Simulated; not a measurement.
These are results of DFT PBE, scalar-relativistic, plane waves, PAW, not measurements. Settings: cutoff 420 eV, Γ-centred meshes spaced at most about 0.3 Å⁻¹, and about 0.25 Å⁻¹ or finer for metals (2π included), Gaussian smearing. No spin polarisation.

Each guess is relaxed in cell and atoms at zero pressure, on a coarse mesh first where it starts far from rest and then on a converged one. The steps can't lower the symmetry of the start, but it can rise. Energies are static (0 K, no zero-point motion).

Two unrelaxed guesses for Al₂InSb₃:

A.

```
Al In Sb
1.0
     4.10774    0.00000    0.00000
    -2.05387    3.55741    0.00000
     0.00000    0.00000   10.06188
Al In Sb
2 1 3
Direct
  0.33333 0.66667 0.41667
  0.66667 0.33333 0.08333
  0.00000 0.00000 0.75000
  0.00000 0.00000 0.00000
  0.33333 0.66667 0.66667
  0.66667 0.33333 0.33333
```

B.

```
Al In Sb
1.0
     5.43765    0.00000    0.00000
     0.00000    5.79799    0.00000
     0.00000    0.00000    9.32734
Al In Sb
4 2 6
Cartesian
  0.0000 0.0000 0.0000
  0.0000 0.0000 6.2183
  2.7188 2.8990 0.0000
  2.7188 2.8990 3.1091
  0.0000 0.0000 3.1091
  2.7188 2.8990 6.2183
  2.7188 0.0000 2.5961
  2.7188 0.0000 5.7053
  2.7188 0.0000 8.8143
  0.0000 2.8990 0.5130
  0.0000 2.8990 3.6221
  0.0000 2.8990 6.7313
```

Question: Do they relax into the same structure? If not, which is lower?

Answer: No. A ends lower, by 185 meV/atom. A: P3m1 at 24.5 Å³/atom → P3m1 at 32.1 Å³/atom; B: Pmmn at 24.5 Å³/atom → Pmmn at 25.4 Å³/atom. Counting Sb atoms around Al and In (those within 1.25 times the shortest such distance or 1.15 times the sum of covalent radii, 1.27 where that leaves under three), the end of A has Al 4, In 4 and the end of B has Al 6, In 6. End of A. Conventional cell: a = 4.493 Å, c = 11.027 Å. Al on its first site is surrounded by 4 Sb at 2.68–2.73 Å; In is surrounded by 4 Sb at 2.81–2.86 Å; around Sb on its first site lie 3 Al at 2.73 Å and 1 In at 2.86 Å; 3 more sites not described. End of B. Conventional cell: a = 4.944 Å, b = 5.822 Å, c = 10.593 Å. Al on its first site is surrounded by 6 Sb at 2.89–2.94 Å and 1 Al at 3.20 Å; around In lie 2 Sb at 2.98 Å and 4 Sb at 3.18–3.33 Å; Sb on its first site is surrounded by 4 Al at 2.89–2.91 Å, 1 Sb at 3.10 Å and 2 In at 3.33 Å; 3 more sites not described.

Ends held by symmetry can be saddle points. Neither end is the lowest form computed: that has Al and In ordered on zinc blende sites, space group I-4m2 (No. 119) and lies 6 meV/atom below the better end. These runs have no spin–orbit coupling, which can matter for Sb. Some types were kept out of the candidates beforehand, so the set may lack a known form.
